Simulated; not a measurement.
Calculated with an electronic-structure code: LiIn2Ni, settings compared

The input file (plane waves):

```yaml
crystal:
  lattice:
    - [-0.11784, 3.186533, 3.127791]
    - [3.003845, -0.066936, 3.076887]
    - [3.004257, 3.136041, -0.067348]
  atoms:
    - { symbol: In, position: [0.316479, 0.257782, 0.223511] }
    - { symbol: Ni, position: [0.788485, 0.790054, 0.664792] }
    - { symbol: Li, position: [0.943628, 0.066328, 0.015596] }
    - { symbol: In, position: [0.488421, 0.541035, 0.464353] }
kpoints:
  mp_grid: { grid: [5, 5, 5], shift: [0.0, 0.0, 0.0] }
magnetization:
  spin_polarized: true
scf:
  occupations: { method: fermi_dirac }
hamiltonian:
  pseudopotentials: { kind: paw }
  xc: pbe
basis:
  ecutwfc: 420
output:
  forces: true
  stress: true
  eigenvalues: true
```

Run with:

```bash
dft run input.yaml --threads 1 --pin off --max-ram 2560MiB --backend cpu --events-out ev --progress --plain --runs-dir out
```

Origin of the cell: a cell with a point defect, so it need not be a known compound.

The smearing width isn't typed, so it takes its default of 0.1 eV.

Output of this run (shortened):

```
SCF iter   1: F=—  HF=-17240.869831 eV  Δρ=7.38e-2  dr2=1.23e1  dr2_m=0.00e0  M=0.000 μB ∫|m|=0.000 μB
SCF iter   2: F=—  HF=-17239.551681 eV  Δρ=2.70e-2  dr2=1.32e0  dr2_m=0.00e0  M=0.000 μB ∫|m|=0.000 μB  defer=14
SCF iter   3: F=—  HF=-17239.279632 eV  Δρ=1.79e-2  dr2=1.37e0  dr2_m=0.00e0  M=0.000 μB ∫|m|=0.000 μB  defer=3
SCF iter   4: F=—  HF=-17236.846285 eV  Δρ=1.15e-1  dr2=3.64e0  dr2_m=2.92e0  M=2.497 μB ∫|m|=2.497 μB  defer=3
SCF iter   5: F=—  HF=-17238.623615 eV  Δρ=6.11e-2  dr2=3.86e-1  dr2_m=1.25e0  M=0.424 μB ∫|m|=0.478 μB  defer=19
[… 6 lines left out …]
SCF iter  12: F=—  HF=-17238.929046 eV  Δρ=1.01e-3  dr2=1.67e-3  dr2_m=0.00e0  M=0.000 μB ∫|m|=0.000 μB  recentre
SCF iter  13: F=—  HF=-17238.928885 eV  Δρ=1.15e-4  dr2=3.09e-5  dr2_m=0.00e0  M=0.000 μB ∫|m|=0.000 μB
SCF iter  14: F=—  HF=-17238.928880 eV  Δρ=1.41e-5  dr2=4.52e-7  dr2_m=0.00e0  M=0.000 μB ∫|m|=0.000 μB
SCF iter  15: F=—  HF=-17238.928880 eV  Δρ=7.01e-6  dr2=1.03e-7  dr2_m=0.00e0  M=0.000 μB ∫|m|=0.000 μB
SCF iter  16: F=-17238.928880 eV  HF=-17238.928880 eV  Δρ=3.53e-6  dr2=2.23e-8  dr2_m=0.00e0  M=0.000 μB ∫|m|=0.000 μB
SCF 1 converged in 16 iterations: F = -17238.928880 eV  dr2 = 2.23e-8
SCF converged after 16 iterations
Magnetization: 0.0000 μB (23.5000 up, 23.5000 down)
Absolute magnetization: 0.0000 μB (∫|ρ↑−ρ↓|)
Spin contamination: 0.0000 ħ² per cell (⟨S²⟩ above its minimum at these occupations)
Per-site moments (μB) at R_I (Å): [(0.0, 0.957855), (0.0, 0.978955), (0.0, 0.957855), (0.0, 1.010866)]
Free energy (F): -17238.928880 eV
Harris-Foulkes:  -17238.928880 eV  (|F-HF|=1.60e-8)
Internal energy: -17238.875568 eV  (E = F + TS)
E sigma→0 (E₀):  -17238.902224 eV
Entropy (-TS):   -0.053311 eV (-13.328 meV/atom)
Fermi energy:    13.322167 eV
--- Per-component energies (eV) ---
  E_band       = -401.199361
  E_kinetic    = 803.840238
  E_local      = -6514.975741  (includes V_loc(G=0)·N_el)
  E_nonlocal   = 1344.729737
  E_hartree    = 2726.357080
  E_xc         = -530.241071
  E_vxc        = -327.432690  (∫ρ·V_xc dr)
  E_paw        = -9968.706015  (= ΣΔE_a)
  E_vpaw       = -1160.088092  (= ΣTr[D̂ρ^β])
  E_aug_tail   = 0.000580  (compensation charges beyond the density's cutoff)
  E_ewald      = -5099.880376
  E_smearing   = -0.053311  (= −TS)
  Σ components = -17238.928880   (vs F -17238.928880, Δ=0.00e0)
--- Forces (eV/Å), atoms counted from 1 ---
  atom   1  In     0.118510    -2.962509    -1.949413
  atom   2  Ni     0.589804     0.123768    -0.399444
  atom   3  Li    -1.372261     0.566716     1.031987
  atom   4  In     0.663935     2.272011     1.316884
  max |Σ_I F_I| component: 1.38e-5 eV/Å
--- Stress (GPa, compression-positive) ---
       19.244853       3.831906       7.850392
        3.831906      17.939060       4.276882
        7.850392       4.276882      18.821408
  P = ⅓ Tr σ = 18.6684 GPa (186.684 kbar)
```

The same input was run again with these changes:

1. `scf.mixing.preconditioner` default → none; `scf.convergence.dr2_threshold` default → 1.0e-11; `scf.algorithm` default → density_mixing
2. `basis.ecutrho_ratio` default → 9
3. `scf.algorithm` default → direct_min
4. `kpoints.mp_grid.shift` [0.0, 0.0, 0.0] → [0.5, 0.5, 0.5]; `basis.xc_grid` default → 3

```tsv
run	end	SCF iterations	P (GPa)	max force component (eV/Å)	moment (μB)	ΔE(σ→0) (meV/atom)
base	converged	16	18.67	2.963	0.00	0
1	converged	18	18.67	2.963	0.00	0.00
2	converged	16	18.67	2.963	0.00	0.00
3	converged	9	18.67	2.963	0.00	0.00
4	converged	16	18.78	2.925	0.00	5.45
```

Energies are compared only where functional, datasets, charge and starting cell are the same.

Caveats of the base run: no moments, though an odd count or open d shells may carry them; spin is on but no moment was typed; the k mesh is coarse if the cell is a metal.

The base run took 28 s on 1 thread of Arm Neoverse V1 (shared host), peak memory 0.44 GiB, from the program's own first density.
